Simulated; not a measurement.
## B2As: competing structures

Theory: DFT PBE, scalar-relativistic, plane waves, PAW. Settings: cutoff 420 eV, Γ-centred meshes spaced at most about 0.3 Å⁻¹, and about 0.25 Å⁻¹ or finer for metals (2π included), Gaussian smearing. No spin polarisation.

The zero of energy is the elements' standard structures at the same level; no fitted shifts are applied.

All energies are static (0 K, no zero-point motion). The comparison covers the computed candidates alone. Weakly bound directions are ill-defined at this level, which has no dispersion term (R3m, I4/mmm, P4/nmm), and this can change margins and order among such cells. In C2/m, P-62m, R3m an odd number of electrons in the primitive cell allows no gap without spin; a larger cell or a magnetic state could open one. The reference form of As is held partly by dispersion forces, which this level lacks.

Invented guesses were relaxed alike, and ends that match in structure were merged. ΔE counts from the first row. Coordination counts As atoms around B (those within 1.25 times the shortest such distance or 1.15 times the sum of covalent radii; a plus sign parts nearer from farther groups; the shortest distance is added where it is long for a bond; a slash parts the counts of unlike sites). The ends were matched against large subsets of the Crystallography Open Database and the Materials Project, so a missing match doesn't prove that a structure is unreported.

| # | reached from | type and space group | atoms | Å³/atom | coordination | ΔE (meV/atom) | gap on mesh (eV) | in databases |
| --- | --- | --- | --- | --- | --- | --- | --- | --- |
| 1 | 5-, 6-connected net, elements by coordination | C2/m (No. 12) | 3 | 12.0 | B 2 | 0 | 0.00 | no match |
| 2 | Fe2P type (P-62m) | P-62m (No. 189) | 9 | 14.5 | B 1/2 | 58 | 0.00 | no match |
| 3 | 3R molybdenite type (R3m) | R3m (No. 160) | 3 | 13.6 | B 1/3 from 2.7 Å | 142 | 0.00 | no match |
| 4 | Ca2As type (I4/mmm) | I4/mmm (No. 139) | 6 | 11.2 | B 4 from 2.7 Å/4 from 3.4 Å | 337 | 0.00 | no match |
| 5 | ThAs2 type (P4/nmm) | P4/nmm (No. 129) | 6 | 13.5 | B 1/4+8 from 4.0 Å | 453 | 0.00 | no match |
| 6 | 4-, 6-connected net, elements by coordination | C2/c (No. 15) | 6 | 11.7 | B 3 | 474 | 0.00 | no match |
| 7 | 4-, 6-connected net, elements by coordination | P4/mbm (No. 127) | 6 | 12.2 | B 2 | 540 | 0.00 | no match |
| 8 | cubic Laves (C15) type (Fd-3m) | cubic Laves (C15), Fd-3m (No. 227) | 6 | 10.3 | B 6 from 2.6 Å | 1202 | 0.00 | no match |

The lowest: Space group C2/m (No. 12), monoclinic, a = 6.986 Å, b = 3.050 Å, c = 3.391 Å, β = 90.6°. Around B lie 2 B at 1.65 Å, 1 As at 2.16 Å and 1 As at 2.29 Å; around As lie 2 B at 2.16 Å and 2 B at 2.29 Å. Its energy over the elements is +0.50 eV/atom. The separate elements lie lower, so it is unstable against them. An observed structure of this formula, if there is one, may be missing.

```xyz
3
Lattice="3.4930 -1.5250 0.0000 3.4930 1.5250 0.0000 -0.0369 0.0000 3.3904" Properties=species:S:1:pos:R:3 pbc="T T T"
B     1.4178    0.0000    1.6256
B     5.5312    0.0000    1.7648
As    0.0000    0.0000    0.0000
```

The second: Space group P-62m (No. 189), hexagonal, a = 7.032 Å, c = 3.048 Å. Around B on its first site lie 2 B at 1.65 Å and 2 As at 2.19 Å; B on its second site is surrounded by 2 B at 1.65 Å and 1 As at 2.07 Å; As on a site of symmetry -6 is surrounded by 3 B at 2.19 Å; As on a site of symmetry -62m is surrounded by 3 B at 2.07 Å. Counting As atoms around B, the first has B 2 and the second has B 1/2. The first and the second both hold B–B chains. Cells relaxed within their symmetry can be saddle points. Some candidate types were left out of the draw beforehand, so a known form may be missing.

The two lowest candidates share B–B chains with short covalent contacts of 1.65 Å, while the Laves packing, with As no nearer to B than 2.6 Å, lies highest at 1202 meV/atom. This suggests that directional bonding matters more than dense packing for two small, fairly electronegative p-block elements. The number of As neighbours alone doesn't set the order: the P4/mbm net has the same count around B as the lowest cell, yet lies 540 meV/atom above it.

Even the best chain structure is a poor compromise. Boron has too few electrons for a full set of two-centre bonds and favours multicentre bonding in icosahedra, whereas As in the lowest cell has four B neighbours, two of them at a stretched 2.29 Å. This probably contributes to the +0.50 eV/atom over the elements. The known arsenides of boron are the zinc-blende monoarsenide and an icosahedral boron-rich phase, in line with the lack of a favourable structure here. None of these cells holds enough boron for a separate icosahedron, so the ranking doesn't test that bonding mode at this composition.
